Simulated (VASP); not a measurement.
## DyS in VASP: the effect of strain

The system is DyS.

```
Dy S
1.0
     0.00000    2.66908    2.78029
     2.66908    0.00000    2.78029
     2.66908    2.66908    0.00000
Dy S
1 1
Direct
  0.50000 0.50000 0.50000
  0.00000 0.00000 0.00000
```

The cell comes from a database or a generator and needn't be the stable form of this composition.

The cell isn't the ideal one: strain = -0.04.

Alike in all runs:

- Program: VASP 6.6.1
- Task: relaxation of the atoms
- Functional: PBE
- Potentials or basis: VASP PAW PBE potentials, release 64 (Dy, S)
- Cutoff: 520 eV
- k mesh: 6 × 6 × 6
- Occupations: fermi-dirac, width 0.05 eV
- Spin: collinear spin, ferromagnetic start
- Starting moments: [5.0, 0.0] μB
- Strain kind: biaxial_xy
- Further INCAR settings: ALGO = Normal; EDIFF = 1e-06; IBRION = 2; EDIFFG = -0.01; NSW = 60

Each run relaxes the cell or the atoms first.

Q: One run gave: pressure 4.1 GPa; moment 4.42 μB. Which strain did it use?
A. 0
B. 0.02
C. 0.04
D. -0.01
E. -0.04

A: D.

```csv
strain,pressure (GPa),moment (μB)
-0.04,10.4,4.47
-0.02,5.8,4.44
-0.01,4.1,4.42
0,2.3,4.42
0.01,0.7,4.41
0.02,-0.3,4.41
0.04,-3.3,4.39
```

Caveats: the magnetic or orbital state may not be the lowest; the relaxation stopped at its first step, so nothing moved.

Cost: 7 timed runs behind this (PBE relaxation; inputs of 2 atoms) took 62 s to 1.9 min of wall time each (median 1.8 min), on one MPI rank of Intel Xeon Platinum 8488C (Sapphire Rapids). Launch command: `mpirun -np 1 vasp_std > vasp.out`. The hosts were shared with other jobs.
